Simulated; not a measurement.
Start of a relaxation of BaIn3O:

Space group P4mm (No. 99). a = 4.796 Å, b = 4.796 Å, c = 4.765 Å, α = 90.00°, β = 90.00°, γ = 90.00°
```
atom  site  symmetry       x       y       z
  Ba    1b       4mm  0.5000  0.5000  0.4691
  In    2c      2mm. 0.5000  0.0000  0.9776
  In    1a       4mm  0.0000  0.0000  0.5067
   O    1a       4mm  0.0000  0.0000  0.0690
```

All numbers below come from DFT PBE, scalar-relativistic, plane waves, PAW. Cutoff 420 eV, Gaussian smearing, Γ-centred meshes. Cell and atoms relax first on a coarse mesh and then on a finer one. In between, the cell is made exact in the group found at 0.06 Å. In metals the finer mesh still leaves noise of several meV/atom or more. The steps can't lower the symmetry of their start. No spin polarisation in the relaxation; trial moments died out in a coarse test.

A guess keeps its type if space group and coordination stay and the shape of the cell changes little (axis ratios within about 15 %, angles within 6°); the volume may change.

Question: Does this structure survive the relaxation?

Answer: It doesn't keep its type. The symmetry stays P4mm (No. 99). The volume per atom grows by 26.1 %, from 21.9 to 27.6 Å³. The shortest distance goes from 2.09 Å (In–O) to 2.11 Å (In–O). The ratio c/a of the conventional cell changes by a factor of 1.90. Counting neighbours within 15 % of an atom's shortest distance, the start has Ba 12, In 1/2, O 1 and the end Ba 4, In 1/6, O 1. In detail, at the end Ba is surrounded by 4 O at 2.98 Å, 8 In at 3.83–3.84 Å and 4 Ba at 4.19 Å; In on a site of symmetry 2mm has 6 In at 2.96–3.06 Å and 2 Ba at 3.84 Å; O is surrounded by 1 In at 2.11 Å and 4 Ba at 2.98 Å; 1 more site not described.

```cif
data_structure
_symmetry_space_group_name_H-M 'P 1'
_symmetry_Int_Tables_number 1
_cell_length_a 4.1872
_cell_length_b 4.1872
_cell_length_c 7.8845
_cell_angle_alpha 90.000
_cell_angle_beta 90.000
_cell_angle_gamma 90.000
_cell_volume 138.24
loop_
_atom_site_label
_atom_site_type_symbol
_atom_site_fract_x
_atom_site_fract_y
_atom_site_fract_z
_atom_site_occupancy
Ba1 Ba 0.50000 0.50000 0.29307 1
In1 In 0.50000 0.00000 0.88498 1
In2 In 0.00000 0.50000 0.88498 1
In3 In 0.00000 0.00000 0.60203 1
O1 O 0.00000 0.00000 0.33494 1
```

The last run used a 10×10×6 mesh (in the run's order of axes) for its 5-atom cell and Gaussian smearing of 0.10 eV. Symmetry constrained the relaxation, so the result can be a saddle point.

In counts of neighbours, a slash parts the counts of unlike sites.

Wall times with 5 atoms in the input, where recorded: PBE single point (3 runs), 14 to 56 s each; PBE cell relaxation (2 runs), 8.4 to 8.7 min each. They ran on one thread of Arm Neoverse N1. Launch command: `dft run input.yaml --threads 1 --pin off --max-ram 2560MiB --backend cpu --events-out ev --progress --plain --runs-dir out`. This isn't a like-for-like benchmark. The hosts were shared, so the times are rough. The program was a development build.
